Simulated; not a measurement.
Level of theory: DFT PBE, scalar-relativistic, plane waves, PAW. All cells share a 420 eV cutoff and Γ-centred k meshes spaced at most about 0.3 Å⁻¹ (2π included). No spin polarisation.

Formation energies are uncorrected and refer to the elements' standard structures at the same level (F₂ as a molecule). The references include crystalline Br.

Temperature and zero-point effects are left out. Larger cells and other orderings weren't all tried, so the list isn't exhaustive. Kohn–Sham gaps at this level usually fall short of measured ones. The reference form of Br is held partly by dispersion forces, which this level lacks.

A search for Li₄BrF₃ gave 6 distinct relaxed structures. Coordination counts Br or F atoms around Li (for each partner element, those within 1.25 times its shortest distance or 1.15 times the sum of covalent radii, where it is the nearest in units of that sum or under 1.3; a slash parts the counts of unlike sites). Cells relaxed within their symmetry can be saddle points.

Question: Which structure of Li₄BrF₃ came out lowest?

Answer: The one with space group Pmn2_1 (No. 31), reached from: a cell proposed by chemical analogy. It has a = 6.788 Å, b = 5.871 Å, c = 5.349 Å, 13.3 Å³/atom, a gap of 5.78 eV on the mesh. Li on a site of symmetry 1 is surrounded by 3 F at 1.87–1.89 Å and 1 Br at 2.49 Å; Li on a site of symmetry m has 3 F at 1.90–1.95 Å and 1 Br at 2.51 Å; Br is surrounded by 4 Li at 2.49–2.60 Å and 1 Li at 2.75 Å; F on a site of symmetry 1 has 3 Li at 1.88–1.95 Å and 1 Li at 2.09 Å; 2 more sites not described. Its energy over the elements is −2.560 eV/atom. It lies below the elements, which doesn't yet make it stable against other compounds or structures. An observed structure of this formula, if there is one, may be missing.

```cif
data_structure
_symmetry_space_group_name_H-M 'Pmn2_1'
_symmetry_Int_Tables_number 31
_cell_length_a 6.7881
_cell_length_b 5.8707
_cell_length_c 5.3494
_cell_angle_alpha 90.000
_cell_angle_beta 90.000
_cell_angle_gamma 90.000
_cell_volume 213.18
loop_
_atom_site_label
_atom_site_type_symbol
_atom_site_symmetry_multiplicity
_atom_site_Wyckoff_symbol
_atom_site_fract_x
_atom_site_fract_y
_atom_site_fract_z
_atom_site_occupancy
Li1 Li 4 b 0.29240 0.63254 0.84649 1
Li2 Li 2 a 0.00000 0.25445 0.85003 1
Li3 Li 2 a 0.00000 0.85891 0.48146 1
Br1 Br 2 a 0.00000 0.84876 0.99586 1
F1 F 4 b 0.25071 0.65262 0.49791 1
F2 F 2 a 0.00000 0.21086 0.49885 1
```

Question: How much higher is the Pmm2 structure with 12.9 Å³/atom and coordination Li 4/6 (reached from: Cd4TeSe3 type (Pmm2))?

Answer: 23 meV/atom. Its gap on the mesh is 4.83 eV.

Question: How much higher is the P4/mmm structure with 15.0 Å³/atom and coordination Li 5 (reached from: random cell)?

Answer: 37 meV/atom. Its gap on the mesh is 5.35 eV.

Some types were kept out of the candidates beforehand, so the set may lack a known form.
